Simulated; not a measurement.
Theory: DFT PBE, scalar-relativistic, plane waves, PAW, and for the lanthanide a 4f-in-core norm-conserving potential. Settings: cutoff 690 eV, Γ-centred meshes spaced at most about 0.3 Å⁻¹, and about 0.25 Å⁻¹ or finer for metals (2π included), Gaussian smearing. No spin polarisation.

All energies are static (0 K, no zero-point motion).

Compare these two cells of HoPd, each relaxed at this level.

A.

```
CELL_PARAMETERS angstrom
4.37783 0.00000 0.00000
-2.18892 3.79131 0.00000
0.00000 0.00000 5.68773
ATOMIC_POSITIONS crystal
Ho 0.33333 0.66667 0.75000
Ho 0.66667 0.33333 0.25000
Pd 0.00000 0.00000 0.00000
Pd 0.00000 0.00000 0.50000
```

B.

```
CELL_PARAMETERS angstrom
3.48820 0.00000 0.00000
0.00000 3.48820 0.00000
0.00000 0.00000 3.48820
ATOMIC_POSITIONS crystal
Ho 0.50000 0.50000 0.50000
Pd 0.00000 0.00000 0.00000
```

Question: Which would you expect to be lower, and how large is the difference?

Answer: B is lower, by 76 meV/atom. A has the nickel arsenide type, space group P6_3/mmc (No. 194), 23.6 Å³/atom and no gap on its mesh; B has the caesium chloride type, space group Pm-3m (No. 221), 21.2 Å³/atom and no gap. Counting all near atoms (those within 1.25 times the shortest distance at each site; a plus sign parts nearer from farther groups), A has Ho 6, Pd 8 and B has Ho 8+6, Pd 8+6. The denser one is the lower, and pressure would at first widen the difference. Origin: A, invented; B, reached from a cell as deposited in COD, among other starts.

Cells relaxed within their symmetry can be saddle points.

The lanthanide is trivalent by construction, without f bands, f moments or other valences.
